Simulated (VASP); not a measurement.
# Si12Ni2H (an interface model) in VASP: work function with PBE

Aim: the work function of Si12Ni2H (an interface model) with PBE.

Everything below comes from runs of VASP 6.6.1. Logs are shortened: lines on timing, memory, paths and dates and some standing lists are left out, and cuts for length are marked.

## (1) The crystal as given

The cell holds a interface, 15 atoms: a = 3.867 Å, b = 3.867 Å, c = 30.925 Å, α = 90.00°, β = 90.00°, γ = 120.00°.

The cell was built by a generator and needn't be a form met in nature.

## (2) Work function, PBE

INCAR

```
SYSTEM = Si12Ni2H
ALGO = Normal
DIPOL = 0.5 0.5 0.523
EDIFF = 1E-6
ENCUT = 520
GGA = PE
IDIPOL = 3
ISIF = 2
ISMEAR = 1
KPAR = 4
LASPH = .True.
LCHARG = .True.
LDIPOL = .True.
LREAL = .False.
LVACPOTAV = .True.
LVHAR = .True.
LWAVE = .False.
NELM = 120
PREC = Accurate
SIGMA = 0.1
```

KPOINTS

```
k-points
0
Gamma
  10 10 1
  0 0 0
```

POSCAR

```
Si12Ni2H
1.0
    3.8668983000      0.0000000000      0.0000000000
   -1.9334491000      3.3488322000      0.0000000000
    0.0000000000      0.0000000000     30.9252887400
Si Ni H
12 2 1
Direct
    0.0000000000      0.0000000000      0.2425199700
    0.6666670000      0.3333330000      0.2680437700
    0.6666670000      0.3333330000      0.3446151800
    0.3333330000      0.6666670000      0.3701389800
    0.3333330000      0.6666670000      0.4467103900
    0.0000000000      0.0000000000      0.4722341900
    0.0000000000      0.0000000000      0.5488023500
    0.6666670000      0.3333330000      0.5743261500
    0.6666670000      0.3333330000      0.6551661400
    0.0000000000      1.0000000000      0.7054409400
    0.3333340000      0.6666660000      0.7557124900
    0.6666670000      0.3333330000      0.8059840300
    0.3333340000      0.6666660000      0.6803019100
    0.0000000000      1.0000000000      0.7808449900
    0.0000000000      0.0000000000      0.1940159700
```

Potentials or basis: VASP PAW PBE potentials, release 64 (Si, Ni, H).

Launch:

```
> cat potpaw_PBE.64/Si/POTCAR potpaw_PBE.64/Ni/POTCAR potpaw_PBE.64/H/POTCAR > POTCAR
> mpirun -np 4 vasp_std > vasp.out
```

OUTCAR:

```text
SYSTEM = Si12Ni2H
   EDIFF = 1E-6
   ENCUT = 520
   GGA = PE
   ISIF = 2
   ISMEAR = 1
   LASPH = .True.
   LREAL = .False.
   NELM = 120
   PREC = Accurate

 ion  position               nearest neighbor table
   1  0.000  0.000  0.243-  15 1.50   2 2.37   2 2.37   2 2.37
   2  0.667  0.333  0.268-   1 2.37   1 2.37   1 2.37   3 2.37
   3  0.667  0.333  0.345-   4 2.37   4 2.37   4 2.37   2 2.37
   4  0.333  0.667  0.370-   3 2.37   3 2.37   3 2.37   5 2.37
   5  0.333  0.667  0.447-   6 2.37   6 2.37   6 2.37   4 2.37
   6  0.000  0.000  0.472-   7 2.37   5 2.37   5 2.37   5 2.37
   7  0.000  0.000  0.549-   6 2.37   8 2.37   8 2.37   8 2.37
   8  0.667  0.333  0.574-   7 2.37   7 2.37   7 2.37   9 2.50
   9  0.667  0.333  0.655-  13 2.36  13 2.36  13 2.36   8 2.50  10 2.72  10 2.72  10 2.72
  10  0.000  0.000  0.705-  14 2.33  13 2.36  13 2.36  13 2.36  11 2.72  11 2.72  11 2.72   9 2.72
                             9 2.72   9 2.72
  11  0.333  0.667  0.756-  13 2.33  14 2.36  14 2.36  14 2.36  12 2.72  10 2.72  10 2.72  12 2.72
                            12 2.72  10 2.72
  12  0.667  0.333  0.806-  14 2.36  14 2.36  14 2.36  11 2.72  11 2.72  11 2.72
  13  0.333  0.667  0.680-  11 2.33   9 2.36   9 2.36   9 2.36  10 2.36  10 2.36  10 2.36
  14  0.000  0.000  0.781-  10 2.33  11 2.36  11 2.36  11 2.36  12 2.36  12 2.36  12 2.36
  15  0.000  0.000  0.194-   1 1.50

  LATTYP: Found a hexagonal cell.
 ALAT       =     3.8668983000
 C/A-ratio  =     7.9974404137

  Lattice vectors:

 A1 = (   3.8668983000,   0.0000000000,   0.0000000000)
 A2 = (  -1.9334491000,   3.3488322000,   0.0000000000)
 A3 = (   0.0000000000,   0.0000000000,  30.9252887400)

Analysis of symmetry for initial positions (statically):
=====================================================================
 Subroutine PRICEL returns:
 Original cell was already a primitive cell.

 Routine SETGRP: Setting up the symmetry group for a
 hexagonal supercell.

 Subroutine GETGRP returns: Found  6 space group operations
 (whereof  6 operations were pure point group operations)
 out of a pool of 24 trial point group operations.

The static configuration has the point symmetry C_3v.

Analysis of symmetry for dynamics (positions and initial velocities):
=====================================================================
[... 144 lines left out ...]
     AMIX     =   0.40;   BMIX     =  1.00
     AMIX_MAG =   1.60;   BMIX_MAG =  1.00
  volume/ion in A,a.u.               =      26.70       180.17
  Fermi-wavevector in a.u.,A,eV,Ry     =   0.910964  1.721472 11.290869  0.829855
  Thomas-Fermi vector in A             =   2.035188
   LORBIT       =      0    0 simple, 1 ext, 2 COOP (PROOUT), +10 PAW based schemes
   GGA     = PE    functional components
   LHFCALC =     F    Hartree Fock is set to
   AEXX    =    0.0000 exact exchange contribution
   IVDW    =     0    specifies the selected vdW correction
   LEPSILON=     F    determine dielectric tensor
   LRPA    =     F    only Hartree local field effects (RPA)
 non-spin polarized calculation
 Methfessel and Paxton  Order N= 1 SIGMA  =   0.10
  energy-cutoff  :      520.00
  volume of cell :      400.47
 maximum number of plane-waves:     10828
 NGX is ok and might be reduce to    30
   NGX = 15   NGY = 15   NGZ =115

 dipolmoment           0.000000      0.000000     -0.440781 electrons x Angstroem

 number of electron      68.9999998 magnetization

 dipolmoment           0.000000      0.000000      0.027514 electrons x Angstroem

 Free energy of the ion-electron system (eV)
  ---------------------------------------------------
  ext. energy  EPLUGINS =         0.00000000
  ---------------------------------------------------
  free energy    TOTEN  =       -80.05543715 eV

  energy without entropy =      -80.04995410  energy(sigma->0) =      -80.05360946

 E-fermi :   2.5796     XC(G=0):  -6.8601

 val. band max:        2.5747501409   @ k =   0.2000   0.1000   0.0000
 cond. band min:       2.6163686315   @ k =   0.2000  -0.0000   0.0000
 fundamental gap:      0.0416184906
 Fermi energy:         2.5796325346

 k-point     1 :       0.0000    0.0000    0.0000
  band No.  band energies     occupation
      1      -9.8602      2.00000
      2      -9.3448      2.00000
      3      -8.9015      2.00000
      4      -8.3243      2.00000
      5      -7.8978      2.00000
      6      -7.4897      2.00000
[... 619 lines left out ...]
     41       5.1607      0.00000
     42       5.5800      0.00000

------------------------ aborting loop because EDIFF is reached ----------------------------------------

  FORCE on cell =-STRESS in cart. coord.  units (eV):
  Direction    XX          YY          ZZ          XY          YZ          ZX
  --------------------------------------------------------------------------------------
  -------------------------------------------------------------------------------------
  Total       -3.9977174     -3.9977175     -3.9028733     -0.0000001      0.0000000     -0.0000000
  in kB      -15.9938411    -15.9938414    -15.6143942     -0.0000002      0.0000000     -0.0000000
  external PRESSURE =     -15.8673589 kB  Pullay stress =       0.0000000 kB

 VOLUME and BASIS-vectors are now :
 -----------------------------------------------------------------------------
  energy-cutoff  :      520.00
  volume of cell :      400.47
      direct lattice vectors                 reciprocal lattice vectors
     3.866898300  0.000000000  0.000000000     0.258605198  0.149305775  0.000000000
    -1.933449100  3.348832200  0.000000000     0.000000000  0.298611558  0.000000000
     0.000000000  0.000000000 30.925288740     0.000000000  0.000000000  0.032335996

 POSITION                                       TOTAL-FORCE (eV/Angst)
 -----------------------------------------------------------------------------------
      0.00000      0.00000      7.50000        -0.000000      0.000000      0.277191
      1.93345      1.11628      8.28933        -0.000000     -0.000000     -0.170454
      1.93345      1.11628     10.65732         0.000000     -0.000000     -0.036369
     -0.00000      2.23256     11.44665        -0.000000      0.000000     -0.015907
     -0.00000      2.23256     13.81465         0.000000      0.000000      0.031162
      0.00000      0.00000     14.60398        -0.000000     -0.000000     -0.060189
      0.00000      0.00000     16.97187        -0.000000     -0.000000      0.259681
      1.93345      1.11628     17.76120        -0.000000     -0.000000      0.557095
      1.93345      1.11628     20.26120        -0.000000      0.000000     -0.595498
      0.00000      0.00000     21.81596         0.000000      0.000000     -0.721641
      0.00000      2.23255     23.37063         0.000000     -0.000000      0.473182
      1.93345      1.11628     24.92529        -0.000000      0.000000     -0.525487
      0.00000      2.23255     21.03853         0.000000      0.000000      0.543492
      0.00000      0.00000     24.14786        -0.000000      0.000000      0.038001
      0.00000      0.00000      6.00000        -0.000000      0.000000     -0.054260
 -----------------------------------------------------------------------------------
    total drift:                               -0.000369      0.000213      0.001619

  FREE ENERGIE OF THE ION-ELECTRON SYSTEM (eV)
  ---------------------------------------------------
  free  energy   TOTEN  =       -80.0554371487 eV

  energy  without entropy=      -80.0499540954  energy(sigma->0) =      -80.05360946

 vacuum level on the upper side and lower side of the slab         7.323         6.937
```

Run time: 7.8 min. Hardware: 4 MPI ranks of Intel Xeon Platinum 8259CL at 2.50GHz (Skylake/Cascade Lake), shared host; peak memory 0.6 GiB.

Results:

| Property | Result |
| --- | --- |
| Free energy | -80.0554 eV |
| Largest force | 0.722 eV/Å |
| Band gap on the k mesh | none (metal or under the smearing width) |
| Work function of the upper face | 4.74 eV |
| Work function of the lower face | 4.36 eV |

Forces on the atoms (eV/Å):
```
Si   0.000  0.000  0.277
Si   0.000  0.000 -0.170
Si   0.000  0.000 -0.036
Si   0.000  0.000 -0.016
Si   0.000  0.000  0.031
Si   0.000  0.000 -0.060
Si   0.000  0.000  0.260
Si   0.000  0.000  0.557
Si   0.000  0.000 -0.595
Si   0.000  0.000 -0.722
Si   0.000  0.000  0.473
Si   0.000  0.000 -0.525
Ni   0.000  0.000  0.543
Ni   0.000  0.000  0.038
H    0.000  0.000 -0.054
```
